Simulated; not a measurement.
**Energy ranking of Si2Te4S structures**

Computed with DFT PBE, scalar-relativistic, plane waves, PAW. Settings: cutoff 420 eV, Γ-centred meshes spaced at most about 0.3 Å⁻¹, and about 0.25 Å⁻¹ or finer for metals (2π included), Gaussian smearing. No spin polarisation.

The zero of energy is the elements' standard structures at the same level; no fitted shifts are applied.

Temperature and zero-point effects are left out. The comparison covers the computed candidates alone. For metals, differences of a few meV/atom aren't resolved. No dispersion correction is applied, so the spacing and binding between layers, chains or molecules are poorly described (C2/m, P-3m1, Immm), and this can change margins and order among such cells. These runs have no spin–orbit coupling, which can matter for Te. The reference forms of S and Te are held partly by dispersion forces, which this level lacks.

Invented guesses were relaxed alike, and ends that match in structure were merged. ΔE counts from the first row. Coordination counts Si or Te atoms around S (for each partner element, those within 1.25 times its shortest distance or 1.15 times the sum of covalent radii, where it is the nearest in units of that sum or under 1.3; the shortest distance is added where it is long for a bond). The ends were matched against large subsets of the Crystallography Open Database and the Materials Project, so a missing match doesn't prove that a structure is unreported.

```csv
#,reached from,type and space group,atoms,Å³/atom,coordination,ΔE (meV/atom),gap on mesh (eV),in databases
1,"a relaxed cell, shaken at random and relaxed again",C2/m (No. 12),7,27.1,S 4,0,0.00,no match
2,Mn2SnS4 type (P2/m),P2/m (No. 10),7,26.1,S 6,17,0.00,no match
3,a cell proposed by chemical analogy,P-3m1 (No. 164),7,26.3,S 6 from 2.9 Å,59,0.00,no match
4,a cell proposed by chemical analogy,I4/m (No. 87),7,29.3,S 4,67,0.00,no match
5,Ag2HgI4 type (P-42m),P-42m (No. 111),7,34.1,S 4 from 2.9 Å,128,0.00,no match
6,random cell,Immm (No. 71),7,36.3,S 2,176,0.00,no match
```

The lowest: Space group C2/m (No. 12), monoclinic, a = 6.926 Å, b = 3.848 Å, c = 14.431 Å, β = 98.9°. Around Si lie 6 Te at 2.69–2.84 Å; around Te on its first site lie 3 Si at 2.69–2.83 Å; around Te on its second site lie 2 S at 2.75 Å and 3 Si at 2.84 Å; around S lie 4 Te at 2.75 Å. Its energy over the elements is +0.13 eV/atom. It can't be a ground state, since the elements alone are lower. An observed structure of this formula, if there is one, may be missing.

```
CELL_PARAMETERS angstrom
3.46285 -1.92377 0.00000
3.46285 1.92377 0.00000
-2.24256 0.00000 14.25535
ATOMIC_POSITIONS crystal
Si 0.90104 0.90104 0.25727
Si 0.09896 0.09896 0.74274
Te 0.27993 0.27993 0.36503
Te 0.53466 0.53466 0.13740
Te 0.46533 0.46533 0.86260
Te 0.72007 0.72007 0.63497
S 0.00000 0.00000 0.00000
```

The second: Space group P2/m (No. 10), monoclinic, a = 6.944 Å, b = 3.889 Å, c = 7.048 Å, β = 106.2°. Around Si on its first site lie 6 Te at 2.76–2.78 Å; around Si on its second site lie 6 Te at 2.79–2.83 Å; around Te on its first site lie 3 Si at 2.78–2.79 Å and 1 S at 2.82 Å; around S lie 6 Te at 2.82–2.97 Å; 1 more site not described. Counting Si or Te atoms around S, the first has S 4 and the second has S 6. Cells relaxed within their symmetry can be saddle points. Some types were kept out of the candidates beforehand, so the set may lack a known form.
